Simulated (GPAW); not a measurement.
## Near-edge structure at the P K edge of GaP (F-43m)

Aim: the dependence of the P K near-edge features of GaP (F-43m) on volume.

Method: X-ray absorption from dipole matrix elements to empty bands, plane-wave PAW PBE, in GPAW 26.7.0.

**1. Set-up**

Symmetry: F-43m, No. 216, cubic system. Conventional cell: a = 5.451 Å, b = 5.451 Å, c = 5.451 Å, α = 90.00°, β = 90.00°, γ = 90.00°. Nearest to Ga lie 4 P at 2.36 Å. P has 4 Ga at 2.36 Å nearest. Farther neighbours are not listed.

Coordinates:

```
Ga P
1.0
     0.00000    2.72525    2.72525
     2.72525    0.00000    2.72525
     2.72525    2.72525    0.00000
Ga P
1 1
Direct
  0.00000 0.00000 0.00000
  0.75000 0.75000 0.75000
```

**2. Ground state of the crystal**

The ground state comes first: it tells whether the system has a gap, which decides how the excited electron is treated.

File scf.py:

```python
import numpy as np
from ase import Atoms
from ase.parallel import parprint, paropen
from gpaw import GPAW, PW, FermiDirac, Mixer, MixerDif, setup_paths
from gpaw.test import gen
setup_paths.insert(0, '.')
gen('P', name='nch1s', xcname='PBE', corehole=(1, 0, 0), write_xml=True)
from gpaw.mpi import world
world.barrier()

atoms = Atoms('GaP',
    cell=[[0, 2.72525, 2.72525],
     [2.72525, 0, 2.72525],
     [2.72525, 2.72525, 0]],
    scaled_positions=[[0, 0, 0],
     [0.75, 0.75, 0.75]],
    pbc=True)
atoms.calc = calc = GPAW(legacy_gpaw=True, mode=PW(430, force_complex_dtype=True), xc='PBE', setups={1: 'nch1s'},
    kpts={'size': (8, 8, 8), 'gamma': True}, occupations=FermiDirac(0.05),
    charge=0, mixer=Mixer(0.1, 5, 50), maxiter=150,
    convergence={'density': 0.0001, 'eigenstates': 1e-6}, txt='scf.txt')
energy = atoms.get_potential_energy() + calc.get_reference_energy()
ef = calc.get_fermi_level()
out = dict(energy=energy, fermi=ef, forces=atoms.get_forces().tolist())
parprint(f'all-electron energy {energy:.4f} eV, Fermi level {ef:.4f} eV')
ev = np.array([[calc.get_eigenvalues(k, s) for k in range(len(calc.get_ibz_k_points()))] for s in range(calc.get_number_of_spins())])
out['homo'], out['lumo'], out['counts'] = ev[ev < ef].max(), ev[ev > ef].min(), sorted(set((ev < ef).sum((0, 2)).tolist()))
out['filled'] = (ev[:, 0] < ef).sum(1).tolist()
import json
with paropen('out.json', 'w') as f:
    json.dump(out, f)
```

Launch:

```console
$ OMP_NUM_THREADS=1 mpirun -n 4 gpaw python scf.py
```

Numbers of over 12 decimals in the logs are rounded to 6 here.

The program printed:

```text
Input parameters:
  convergence: {density: 0.0001,
                eigenstates: 1e-06}
  kpts: {gamma: True,
         size: (8, 8, 8)}
  maxiter: 150
  mixer: {backend: pulay,
          beta: 0.1,
          method: separate,
          nmaxold: 5,
          weight: 50}
  mode: {ecut: 430.0,
         force_complex_dtype: True,
         name: pw}
  occupations: {fixmagmom: False,
                name: fermi-dirac,
                width: 0.05}
  setups: {1: nch1s}
  xc: PBE

Initialize ...

[... PAW data sets ...]

Reference energy: -62187.585452  # eV

Spin-paired calculation

[... convergence settings ...]
Symmetries present (total): 24
  [... symmetry matrices ...]

512 k-points: 8 x 8 x 8 Monkhorst-Pack grid + [1/16,1/16,1/16]
29 k-points in the irreducible part of the Brillouin zone
       k-points in crystal coordinates                weights
   0:     0.00000000    0.00000000    0.00000000          1/512
   1:     0.12500000    0.12500000    0.00000000          6/512
   2:     0.12500000    0.12500000    0.12500000          8/512
   3:     0.25000000    0.12500000    0.12500000         12/512
   4:     0.25000000    0.25000000    0.00000000          6/512
   5:     0.25000000    0.25000000    0.12500000         24/512
   6:     0.25000000    0.25000000    0.25000000          8/512
   7:     0.37500000    0.25000000   -0.37500000         24/512
   8:     0.37500000    0.25000000    0.12500000         24/512
   9:     0.37500000    0.25000000    0.25000000         24/512
          ...
  28:     0.50000000    0.50000000    0.50000000          4/512

Wave functions: Plane wave expansion
  Cutoff energy: 430.000 eV
  Number of coefficients (min, max): 790, 869
  Pulay-stress correction: 0.000000 eV/Ang^3 (de/decut=0.000000)
  Using FFTW library
  Wavefunction extrapolation:
    Improved wavefunction reuse through dual PAW basis

Occupation numbers: Fermi-Dirac:
  width: 0.0500  # eV

Eigensolver
   Davidson(niter=2)

Densities:
  Coarse grid: 20*20*20 grid
  Fine grid: 40*40*40 grid
  Total Charge: 0.000000

Density mixing:
  Method: separate
  Backend: pulay
  Linear mixing parameter: 0.1
  old densities: 5
  Width of damping distribution: 1.1
  Damping of long wavelength oscillations: 50

[... Hamiltonian set-up ...]
Number of atoms: 2
Number of atomic orbitals: 8
Number of bands in calculation: 8
Number of valence electrons: 8
Bands to converge: occupied

... initialized

Initializing position-dependent things.

Density initialized from atomic densities
Creating initial wave functions:
  8 bands from LCAO basis set

                    P

       Ga

Atomic positions and initial magnetic moments

Positions:
   0 Ga     0.000000    0.000000    0.000000    ( 0.0000,  0.0000,  0.0000)
   1 P      4.087875    4.087875    4.087875    ( 0.0000,  0.0000,  0.0000)

Unit cell:
           periodic     x           y           z      points  spacing
  1. axis:    yes    0.000000    2.725250    2.725250    20     0.1573
  2. axis:    yes    2.725250    0.000000    2.725250    20     0.1573
  3. axis:    yes    2.725250    2.725250    0.000000    20     0.1573

  Lengths:   3.854086   3.854086   3.854086
  Angles:   60.000000  60.000000  60.000000

Effective grid spacing dv^(1/3) = 0.1717

iter:   1    -9.210393
iter:   2    -9.151186   -1.91  -0.81
iter:   3    -9.058849   -1.55  -0.87
iter:   4    -9.034397   -2.84  -1.34
iter:   5    -9.036964   -2.94  -1.36
iter:   6    -9.036609c  -3.95  -2.00
iter:   7    -9.036194c  -4.45  -2.25
iter:   8    -9.036089c  -4.80  -2.63
iter:   9    -9.036091c  -6.31c -3.35
iter:  10    -9.036092c  -7.33c -3.44
iter:  11    -9.036093c  -6.92c -3.52
iter:  12    -9.036093c  -8.41c -4.27c

Converged after 12 iterations.

Dipole moment: (3.024403, 3.024403, 3.024403) |e|*Ang

Energy contributions relative to reference atoms: (reference = -62187.585452)

Kinetic:        +24.599250
Potential:      -21.590735
External:        +0.000000
XC:             -12.057995
Entropy (-ST):   -0.000000
Local:           +0.013386
SIC:             +0.000000
--------------------------
Free energy:     -9.036093
Extrapolated:    -9.036093

Showing only first 2 kpts
 Kpt  Band  Eigenvalues  Occupancy
  0     2      4.95372    2.00000
  0     3      4.95372    2.00000
  0     4      6.84864    0.00000
  0     5      8.88583    0.00000

  1     2      4.30733    2.00000
  1     3      4.30733    2.00000
  1     4      7.98346    0.00000
  1     5      8.50372    0.00000

Fermi level: 5.75678

Gap: 1.669 eV
Transition (v -> c):
  (s=0, k=0, n=3, [0.00, 0.00, 0.00]) -> (s=0, k=24, n=4, [0.50, 0.50, 0.00])
Direct/indirect transitions are different
Direct gap: 1.895 eV
Transition at: (s=0, k=0, n=3, [0.00, 0.00, 0.00])

Forces in eV/Ang:
  0 Ga    0.00000    0.00000    0.00000
  1 P     0.00000   -0.00000    0.00000
Scalar-relativistic atomic PBE calculation for P (Phosphorus, Z=15)
Core hole in 1s state (1s occupation: 2.0)
450 radial gridpoints.
|------------------------------------------------|
|------------------------------------------------|
[... the atom generator's iteration count ...]

Energy contributions:
-------------------------
Kinetic:     +342.906436
XC:           -22.991824
Potential:   -661.790396
-------------------------
Total:       -341.875784

state      eigenvalue         ekin         rmax
-----------------------------------------------
1s^2.0 :   -76.579645   106.980195        0.068
2s^2.0 :    -6.393391    15.726762        0.419
2p^6.0 :    -4.575064    14.823216        0.354
3s^2.0 :    -0.513310     2.126100        1.575
3p^3.0 :    -0.202354     1.433676        1.835
-----------------------------------------------
(units: Bohr and Hartree)

Generating PAW setup
Kinetic energy of the core from tauc = 335.182992
Cutoffs:
rc(s)=1.800
rc(p)=1.800
rc(d)=1.800
rc(vbar)=1.620
rc(comp)=1.800
rc(nct)=1.800

Kinetic energy of the core states: 334.353209
Charge: 0.0
Core electrons: 10.0
Valence electrons: 5.0
Pseudo-core charge: 0.177519
Shape function alpha=3.086
Pseudo-electron charge 5.446445
state    eigenvalue         norm
--------------------------------
3s(2) :    -0.513310     1.123125
*s    :     0.486690
3p(3) :    -0.202354     1.007558
*p    :     0.797646
*d    :     0.000000
--------------------------------

Diagonalizing with gridspacing h=0.050

state   all-electron     PAW
-------------------------------
3s:      -0.513310    -0.513614
3p:      -0.202354    -0.202609
*d:                    0.037583
*f:                    0.071811
-------------------------------
all-electron energy -62196.6215 eV, Fermi level 5.7568 eV
```

The job ended after 4.2 s (4 MPI ranks of Intel Xeon Platinum 8488C (Sapphire Rapids), shared host; peak memory 0.16 GiB).

The mesh shows a gap of 1.67 eV, so the hole is first treated in a charged cell, without the excited electron.

**3. Reference energy of the supercell**

The photon energy needs a difference of total energies, so the cell and mesh of the coming hole run are first run without a hole.

Changes to scf.py since step 2:

```diff
@@ -10,11 +10,17 @@
 
-atoms = Atoms('GaP',
-    cell=[[0, 2.72525, 2.72525],
-     [2.72525, 0, 2.72525],
-     [2.72525, 2.72525, 0]],
+atoms = Atoms('Ga4P4',
+    cell=[[0, -5.4505, 0],
+     [-5.4505, 0, 0],
+     [0, 0, -5.4505]],
     scaled_positions=[[0, 0, 0],
-     [0.75, 0.75, 0.75]],
+     [0.5, 0, 0.5],
+     [0, 0.5, 0.5],
+     [0.5, 0.5, 0],
+     [0.25, 0.25, 0.25],
+     [0.75, 0.25, 0.75],
+     [0.25, 0.75, 0.75],
+     [0.75, 0.75, 0.25]],
     pbc=True)
-atoms.calc = calc = GPAW(legacy_gpaw=True, mode=PW(430, force_complex_dtype=True), xc='PBE', setups={1: 'nch1s'},
-    kpts={'size': (8, 8, 8), 'gamma': True}, occupations=FermiDirac(0.05),
+atoms.calc = calc = GPAW(legacy_gpaw=True, mode=PW(430, force_complex_dtype=True), xc='PBE', setups={4: 'nch1s'},
+    kpts={'size': (3, 3, 3), 'gamma': True}, occupations=FermiDirac(0.02),
     charge=0, mixer=Mixer(0.1, 5, 50), maxiter=150,
```

The program printed:

```text
Input parameters:
  convergence: {density: 0.0001,
                eigenstates: 1e-06}
  kpts: {gamma: True,
         size: (3, 3, 3)}
  maxiter: 150
  mixer: {backend: pulay,
          beta: 0.1,
          method: separate,
          nmaxold: 5,
          weight: 50}
  mode: {ecut: 430.0,
         force_complex_dtype: True,
         name: pw}
  occupations: {fixmagmom: False,
                name: fermi-dirac,
[...]
3s(2) :    -0.513310     1.123125
*s    :     0.486690
3p(3) :    -0.202354     1.007558
*p    :     0.797646
*d    :     0.000000
--------------------------------

Diagonalizing with gridspacing h=0.050

state   all-electron     PAW
-------------------------------
3s:      -0.513310    -0.513614
3p:      -0.202354    -0.202609
*d:                    0.037583
*f:                    0.071811
-------------------------------
all-electron energy -248786.4195 eV, Fermi level 5.4569 eV
[key lines of the parts left out:]
Converged after 16 iterations.
Dipole moment: (-0.000003, -0.000003, -0.000003) |e|*Ang
Free energy:    -36.078525
Fermi level: 5.45691
```

It took 6 s on 4 MPI ranks; peak memory 0.19 GiB.

Reference energy: -248786.419 eV with the cores included.

[end of part 1 of 3]

[Banner, clock and machine lines of the logs are left out without a mark of their own.]

[Logs are printed without paths, hosts, clocks, repeated set-up lines and the standing remarks that a program may print on its own settings, such as how far it seeks lower states.]

[Hosts, paths, dates, database ids (printed as entryN), source tags and the programs' standing remarks are cut or masked in the printed files.]

[Lists of maxima count a maximum above −3 eV only where it reaches 4 % of the highest in the window and stands out from its surroundings by 2 % of it (1.5 % where it reaches 55 %); shoulders and weaker maxima are passed over, and of the rest the first, up to two pre-edge ones and the few strongest are named.]
